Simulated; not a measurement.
Energy ranking of Be2ZnTe3 structures

The calculation used an electronic-structure code, DFT PBE, scalar-relativistic, plane waves, PAW. Settings: cutoff 420 eV, Γ-centred meshes spaced at most about 0.3 Å⁻¹, and about 0.25 Å⁻¹ or finer for metals (2π included), Gaussian smearing. No spin polarisation.

Formation energies are uncorrected and refer to the elements' standard structures at the same level.

Temperature and zero-point effects are left out. Larger cells and other orderings weren't all tried, so the list isn't exhaustive. These runs have no spin–orbit coupling, which can matter for Te. Kohn–Sham gaps at this level usually fall short of measured ones. The missing spin–orbit coupling can work the other way here. The reference form of Te is held partly by dispersion forces, which this level lacks.

Invented guesses were relaxed alike, and ends that match in structure were merged. ΔE counts from the first row. Coordination counts Te atoms around Be and Zn (those within 1.25 times the shortest such distance or 1.15 times the sum of covalent radii, 1.27 where that leaves under three). The ends were matched against large subsets of the Crystallography Open Database and the Materials Project, so a missing match doesn't prove that a structure is unreported.

```tsv
#	reached from	type and space group	atoms	Å³/atom	coordination	ΔE (meV/atom)	gap on mesh (eV)	in databases
1	Be and Zn ordered on zinc blende sites	I-4m2 (No. 119)	6	24.8	Be 4, Zn 4	0	1.99	no match
2	Be and Zn ordered on zinc blende sites	P3m1 (No. 156)	6	24.9	Be 4, Zn 4	10	1.87	no match
3	Be and Zn ordered on wurtzite sites	P6_3mc (No. 186)	12	24.9	Be 4, Zn 4	16	1.67	no match
4	Be and Zn ordered on rock salt sites	P-3m1 (No. 164)	6	20.8	Be 6, Zn 6	426	0.00	no match
5	Be and Zn ordered on rock salt sites	I4/mmm (No. 139)	6	21.0	Be 6, Zn 6	445	0.00	no match
```

The lowest: Space group I-4m2 (No. 119), tetragonal, a = 4.112 Å, c = 17.633 Å. Around Be lie 4 Te at 2.47–2.48 Å; Zn is surrounded by 4 Te at 2.64 Å; around Te on a site of symmetry 2mm lie 2 Be at 2.47 Å and 2 Zn at 2.64 Å; around Te on a site of symmetry -4m2 lie 4 Be at 2.48 Å. Its energy over the elements is −0.376 eV/atom. A negative formation energy is needed for stability but isn't enough: competing phases decide. An observed structure of this formula, if there is one, may be missing.

```
Be Zn Te
1.0
    -2.05601    2.05601    8.81640
     2.05601   -2.05601    8.81640
     2.05601    2.05601   -8.81640
Be Zn Te
2 1 3
Direct
  0.67120 0.67120 0.00000
  0.32880 0.32880 0.00000
  0.00000 0.00000 0.00000
  0.59356 0.09356 0.50000
  0.25000 0.75000 0.50000
  0.90644 0.40644 0.50000
```

The second: Space group P3m1 (No. 156), trigonal, a = 4.126 Å, c = 10.146 Å. Be on its first site is surrounded by 4 Te at 2.44–2.51 Å; Be on its second site has 4 Te at 2.46–2.50 Å; Zn has 4 Te at 2.60–2.65 Å; Te on its first site has 4 Be at 2.46–2.51 Å; 2 more sites not described. Counting Te atoms around Be and Zn, the first and the second both have Be 4, Zn 4. Cells relaxed within their symmetry can be saddle points. Some types were kept out of the candidates beforehand, so the set may lack a known form.
